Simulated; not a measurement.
CsCuS$_{2}$: reading a single point

```yaml
crystal:
  lattice:
    - [3.65610, 5.90906, 0.00000]
    - [3.65610, -5.90906, 0.00000]
    - [2.08875, 0.00000, -5.11834]
  atoms:
    - { symbol: Cu, position: [0.00000, 0.00000, 0.75000] }
    - { symbol: Cu, position: [0.00000, 0.00000, 0.25000] }
    - { symbol: Cs, position: [0.35400, 0.64600, 0.75000] }
    - { symbol: Cs, position: [0.64600, 0.35400, 0.25000] }
    - { symbol: S, position: [0.29900, 0.07900, 0.93000] }
    - { symbol: S, position: [0.92100, 0.70100, 0.57000] }
    - { symbol: S, position: [0.70100, 0.92100, 0.07000] }
    - { symbol: S, position: [0.07900, 0.29900, 0.43000] }
```

The numbers come from plane-wave PAW DFT: PBE, no spin polarisation, 420 eV, 5×5×6 Γ-centred k points, gaussian occupations (width 0.051 eV). Nothing was relaxed.

Question: Which atom feels the largest force, and which way?

Answer: The largest is on S7 (and as large on other atoms): 0.75 eV/Å, components (0.58, 0.36, -0.33). It makes 78° with the line to a nearest neighbour, Cu1 at 2.21 Å.

Question: Which element gives electrons and which takes them?

Answer: Bader charges in e: Cs +0.80, Cu +0.58, S -0.69. In the mean Cs gives up most and S takes most.

Question: Is there a gap?

Answer: It is a metal, with about 9 states/eV a cell as the mean within 0.25 eV of the Fermi level, mostly S p (74 %) and Cu d (22 %).

Question: Describe some of the short contacts.

Answer: Cu–S at 2.21 Å: least valence density 0.61 e/Å³ and ELF 0.37 there. Cs–S at 3.39 Å: least valence density 0.10 e/Å³ and ELF 0.07 there. Both are smooth PAW fields, read partly inside the augmentation spheres.

Question: Is the cell too large or too small?

Answer: The pressure is 0.0 GPa (compression positive), so with the atoms held at these fractions the cell is close to zero pressure. The principal stresses -1.0, -0.7, 1.8 GPa differ, so its shape would change too.

Origin: a known structure type with other elements, at an estimated volume, so it need not be a known compound. Caveats: many states at the Fermi level without spin polarisation, so a magnetic state may lie lower.

Timing: the run behind this (8 atoms in its input) took 1.9 min of wall time on one thread (processor not recorded). The program was a development build.
